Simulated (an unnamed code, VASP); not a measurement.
Given: the input of a run of VASP 6.6.1 on CuO.

File INCAR:

```
SYSTEM = CuO
PREC = Accurate
ENCUT = 520
EDIFF = 1E-6
ISMEAR = -1
SIGMA = 0.05
LREAL = .FALSE.
LASPH = .TRUE.
NELM = 60
ALGO = Normal
ISIF = 2
LWAVE = .FALSE.
LCHARG = .FALSE.
GGA = PE
NBANDS = 16
```

Contents of KPOINTS:

```
regular mesh
0
G
  10 10 10
  0 0 0
```

POSCAR

```
CuO
1.0
    2.5861406542      0.0000000000      0.0000000000
    0.0000000000      2.5861406542      0.0000000000
    0.0000000000      0.0000000000      2.5861406542
Cu O
1 1
Direct
    0.0000000000      0.0000000000      0.0000000000
    0.5000000000      0.5000000000      0.5000000000
```

Potentials or basis: VASP PAW PBE potentials, release 64 (Cu, O).

Run with:

```sh
$ cat potpaw_PBE.64/Cu/POTCAR potpaw_PBE.64/O/POTCAR > POTCAR
$ mpirun -np 1 vasp_std > vasp.out
```

Question: Translate it to the unnamed code. Potentials there: all-electron LAPW, scalar-relativistic.

Answer: As run (the cutoff follows the program's own potentials):

Contents of input.yaml:

```yaml
crystal:
  lattice:
    - [2.5861406542, 0.0, 0.0]
    - [0.0, 2.5861406542, 0.0]
    - [0.0, 0.0, 2.5861406542]
  atoms:
    - { symbol: Cu, position: [0.0, 0.0, 0.0] }
    - { symbol: O, position: [0.5, 0.5, 0.5] }
kpoints:
  mp_grid: { grid: [10, 10, 10] }
scf:
  occupations: { method: fermi_dirac, width: 0.05 }
hamiltonian:
  xc: pbe
  pseudopotentials: { kind: all_electron, lapw: { basis_error: 0.0005 } }
output:
  forces: true
  stress: true
  eigenvalues: true
```

Potentials or basis: all-electron LAPW, scalar-relativistic.

Launch:

```console
$ dft run input.yaml --threads 1 --pin off --max-ram 3072MiB --backend cpu --events-out ev --progress --plain --runs-dir out
```

Both were run:

|  | VASP | unnamed code | unnamed code less VASP |
| --- | --- | --- | --- |
| gap on the k mesh at the Fermi level (eV) | none | none | - |
| pressure (GPa) | 11.4 | 11.2 | -0.18 |

A gap of «none» marks a metal or a gap that the smearing closes. The unnamed code ran all-electron here, so the differences hold the error of VASP's frozen core and of both bases.

Caveats: an odd number of electrons without spin polarisation forces a metal; a magnetic or distorted state may lie lower; the run has no spin polarisation; semilocal functionals often make such compounds metallic where correlation or magnetic order opens a gap, which also shifts bond lengths.

Cost of the runs:

- unnamed code: 7 s of wall time on 1 thread of an AMD EPYC 7R43 (Zen 3), started by `dft run input.yaml --threads 1 --pin off --max-ram 3072MiB --backend cpu --events-out ev --progress --plain --runs-dir out`.

Each time is that of a single run on a shared host, so it is rough. A time includes anything else that the run computed. The unnamed code was a development build.
